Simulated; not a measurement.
Predict the output of the script below (unnamed code through its Python package).

`transition_camg3.py`
```python
import warnings

import dft as az
import numpy as np

params = {
    'xc': 'PBEsol',
    'ecut': 510,
    'k_spacing': 0.3,
    'occupations': 'gaussian',
    'sigma': 0.05,
}


def fe3al(first, second, a):
    return (
        az.Lattice.fcc(a)
        .space_group(225)
        .atom(first, (0, 0, 0))
        .atom(second, (0.5, 0.5, 0.5))
        .atom(second, (0.25, 0.25, 0.25))
        .primitive()
    )


def reo3(a_site, b_site, a):
    return (
        az.Lattice.cubic(a)
        .space_group(221)
        .atom(a_site, (0, 0, 0))
        .atom(b_site, (0.5, 0, 0))
    )


def compute(name, crystal, pressure=0.0):
    calc = (
        crystal.calculation()
        .functional(params['xc'])
        .basis(params['ecut'])
        .kpoints(spacing=params['k_spacing'])
        .occupations(params['occupations'], width=params['sigma'])
    )
    calc = calc.relax(force_tolerance=0.03, cell=True, pressure=pressure)
    return calc.run()


def volume_per_atom(outcome):
    return abs(np.linalg.det(outcome.lattice.cell_ang)) / len(outcome.lattice.sites)

warnings.simplefilter('ignore')

phases = {}
phases['Fe3Al'] = fe3al('Ca', 'Mg', 7.55)
phases['ReO3'] = reo3('Ca', 'Mg', 5.19)

pressures = [0, 20, 40, 60]
enthalpy, volume = {name: [] for name in phases}, {name: [] for name in phases}
for p in pressures:
    for name, crystal in phases.items():
        o = compute(name, crystal, pressure=p)
        volume[name].append(volume_per_atom(o))
        enthalpy[name].append(o.report['energy_sigma0_ev'] / len(o.lattice.sites) + p * volume[name][-1] / 160.21766)
gap = np.array(enthalpy['ReO3']) - np.array(enthalpy['Fe3Al'])
rows = [(p, va, vb, 1000 * d) for p, va, vb, d in zip(pressures, volume['Fe3Al'], volume['ReO3'], gap)]
print('   P (GPa)  V Fe3Al (A^3/atom)  V ReO3 (A^3/atom)  H(ReO3) - H(Fe3Al) (meV/atom)')
for row in rows:
    print(f'{row[0]:10d}  {row[1]:18.3f}  {row[2]:17.3f}  {row[3]:+29.1f}')
crossings = [p0 - g0 * (p1 - p0) / (g1 - g0) for p0, p1, g0, g1 in zip(pressures, pressures[1:], gap, gap[1:]) if g0 * g1 < 0]
print('crossing near', [round(float(p), 1) for p in crossings], 'GPa') if crossings else print('no crossing in this range')
```

Running `python transition_camg3.py` prints:
```text
   P (GPa)  V Fe3Al (A^3/atom)  V ReO3 (A^3/atom)  H(ReO3) - H(Fe3Al) (meV/atom)
         0              25.343             68.709                        +1129.2
        20              18.145             26.883                        +3165.7
        40              15.423             20.301                        +3989.9
        60              13.772             16.702                        +4447.0
no crossing in this range
```

Reading the output:
- At a fixed pressure a relaxation lowers the enthalpy F + PV, while F alone can rise.
- Only these two structures are compared, at zero temperature and with their symmetry kept; either may be hypothetical, and another phase may be lower than both. Differences under about 40 meV an atom lie within the error of mesh and functional.
- The cells are prototypes set up for this calculation and needn't exist.
- Timing: 97 s on 1 thread of Arm Neoverse V2 (shared host), peak memory 0.55 GiB.
